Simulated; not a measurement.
# Energy ranking of MgSn₂N₂ structures

Theory: DFT PBE, scalar-relativistic, plane waves, PAW. All cells share a 420 eV cutoff and Γ-centred k meshes spaced at most about 0.3 Å⁻¹ (about 0.25 or finer for metals, 2π included). No spin polarisation.

Energies over the elements count from the elements' standard structures at the same level (N₂ as a molecule), with no fitted energy shifts. The references include grey tin.

All energies are static (0 K, no zero-point motion). The comparison covers the computed candidates alone. For metals, differences of a few meV/atom aren't resolved. No dispersion correction is applied, so the spacing and binding between layers, chains or molecules are poorly described (P-3m1 at 16.8 Å³/atom, R-3m at 17.8 Å³/atom, Pmmm), and this can change margins and order among such cells. Kohn–Sham gaps at this level usually fall short of measured ones. The zero gap of P-4m2, Ibam, P3m1, P-3m1 at 18.2 Å³/atom, I4/mmm at 19.1 Å³/atom may come from the functional, which often closes small gaps.

Invented guesses and database cells were relaxed alike, and ends that match in structure were merged. ΔE counts from the first row. Coordination counts N atoms around Mg and Sn (those within 1.25 times the shortest such distance or 1.15 times the sum of covalent radii; a plus sign parts nearer from farther groups; the shortest distance is added where it is long for a bond; a slash parts the counts of unlike sites). The ends were matched against large subsets of the Crystallography Open Database and the Materials Project, so a missing match doesn't prove that a structure is unreported.

```tsv
#	reached from	type and space group	atoms	Å³/atom	coordination	ΔE (meV/atom)	gap on mesh (eV)	in databases
1	a cell proposed by chemical analogy	P-3m1 (No. 164)	5	16.8	Mg 6, Sn 3	0	0.89	no match
2	a cell proposed by chemical analogy	R-3m (No. 166)	5	17.8	Mg 6, Sn 3	4	0.87	no match
3	a Materials Project cell	P-4m2 (No. 115)	5	18.6	Mg 4, Sn 2	84	0.00	Materials Project
4	a cell proposed by chemical analogy	Ibam (No. 72)	10	17.9	Mg 4, Sn 2	108	0.00	no match
5	random cell	Pmmm (No. 47)	5	34.3	Mg 4, Sn 2	318	0.95	no match
6	a relaxed cell, shaken at random and relaxed again	P3m1 (No. 156)	5	19.1	Mg 1, Sn 3/4	347	0.00	no match
7	random cell	R3m (No. 160)	5	20.9	Mg 1, Sn 1+3 from 2.7 Å/6+3 from 3.4 Å	353	0.00	no match
8	random cell	R-3m (No. 166)	5	18.1	Mg 2, Sn 1+3	361	0.74	no match
9	TbAl2Ge2 type (P-3m1)	P-3m1 (No. 164)	5	18.2	Mg 6 from 3.8 Å, Sn 3+1	495	0.00	no match
10	random cell	P4/mmm (No. 123)	5	24.0	Mg 2, Sn 8 from 3.3 Å/8+8 from 4.0 Å	565	0.00	no match
11	random cell	P-6m2 (No. 187)	5	32.1	Mg 6 from 3.3 Å, Sn 6 from 3.3 Å/6+6 from 4.0 Å	661	0.00	no match
12	Eu2TeO2 type (I4/mmm)	I4/mmm (No. 139)	5	19.1	Mg 8 from 3.6 Å, Sn 4	665	0.00	no match
13	random cell	P6/mmm (No. 191)	5	17.5	Mg 6 from 2.7 Å, Sn 2	1102	0.00	no match
14	random cell	I4/mmm (No. 139)	5	28.3	Mg 8 from 3.6 Å, Sn 2	1247	0.00	no match
```

The lowest: Space group P-3m1 (No. 164), trigonal, a = 3.257 Å, c = 9.120 Å. Mg has 6 N at 2.30 Å; around Sn lie 3 N at 2.29 Å; N has 3 Sn at 2.29 Å and 3 Mg at 2.30 Å. Its energy over the elements is −0.101 eV/atom. It lies below the elements, which doesn't yet make it stable against other compounds or structures. It is an invented cell; the lowest one relaxed from a database has space group P-4m2 (No. 115) and lies 84 meV/atom higher.

```cif
data_structure
_symmetry_space_group_name_H-M 'P-3m1'
_symmetry_Int_Tables_number 164
_cell_length_a 3.2568
_cell_length_b 3.2568
_cell_length_c 9.1201
_cell_angle_alpha 90.000
_cell_angle_beta 90.000
_cell_angle_gamma 120.000
_cell_volume 83.78
loop_
_atom_site_label
_atom_site_type_symbol
_atom_site_symmetry_multiplicity
_atom_site_Wyckoff_symbol
_atom_site_fract_x
_atom_site_fract_y
_atom_site_fract_z
_atom_site_occupancy
Mg1 Mg 1 a 0.00000 0.00000 0.00000 1
Sn1 Sn 2 d 0.66667 0.33333 0.28763 1
N1 N 2 d 0.33333 0.66667 0.14485 1
```

The second: Space group R-3m (No. 166), trigonal, a = 3.255 Å, c = 29.088 Å. Mg has 6 N at 2.30 Å; Sn is surrounded by 3 N at 2.29 Å; N has 3 Sn at 2.29 Å and 3 Mg at 2.30 Å. Counting N atoms around Mg and Sn, the first and the second both have Mg 6, Sn 3. Shaken at random and relaxed again, row 5 came back. Shaken at random and relaxed again, row 9 falls into row 6, 148 meV/atom lower, so it is a saddle point or a shallow minimum. Cells without such a test can be saddle points. Some candidate types were left out of the draw beforehand, so a known form may be missing.
